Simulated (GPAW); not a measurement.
Crystal: Si.

```
Si
1.0
     4.12095    0.00000    0.00000
    -2.06047    3.56885    0.00000
     0.00000    0.00000    2.65479
Si
2
Direct
  0.33333 0.66667 0.50000
  0.66666 0.33334 0.50000
```

The cell was built by a generator and needn't be a form met in nature.

| Item | Value |
| --- | --- |
| Program | GPAW 26.7.0 |
| Task | relaxation of cell and atoms |
| Functional | PBE |
| Dispersion | D3(BJ) |
| Potentials or basis | GPAW PAW data sets (gpaw-data 1.2.1) |
| Cutoff | 600 eV |
| Basis | pw |
| k mesh | 8 × 8 × 10 |
| Occupations | fermi-dirac, width 0.05 eV |
| Spin | no spin polarisation |

At the start: pressure -2.4 GPa; volume 19.52 Å³/atom.

Question: How do energy, volume and symmetry change on relaxing?

Answer: Over 3 steps the energy falls by 4.6 meV/atom and the volume is 18.93 Å³/atom (-3.0 %); space group P6/mmm (No. 191, to 0.05 Å).

The path:
| step | energy change (eV) | largest force (eV/Å) | pressure (GPa) | volume (Å³) |
| --- | --- | --- | --- | --- |
| 1 | 0.0000 | 0.0000 | -2.44 | 39.04 |
| 2 | -0.0035 | 0.0000 | -1.94 | 38.80 |
| 3 | -0.0092 | 0.0000 | 0.09 | 37.86 |

Final structure:
```cif
data_structure
_symmetry_space_group_name_H-M 'P 1'
_symmetry_Int_Tables_number 1
_cell_length_a 4.0833
_cell_length_b 4.0833
_cell_length_c 2.6222
_cell_angle_alpha 90.000
_cell_angle_beta 90.000
_cell_angle_gamma 120.000
_cell_volume 37.86
loop_
_atom_site_label
_atom_site_type_symbol
_atom_site_fract_x
_atom_site_fract_y
_atom_site_fract_z
_atom_site_occupancy
Si1 Si 0.33333 0.66667 0.50000 1
Si2 Si 0.66666 0.33334 0.50000 1
```

Caveat: the real-space grid changes only in steps as the cell moves; pairwise dispersion overbinds metals, which lowers pressure and volume.

Run time: the PBE+D3(BJ) cell relaxation behind this (2 atoms in its input) took 77 s (wall time) on one thread of Arm Neoverse V1. The host was shared with other jobs, which can slow a run.
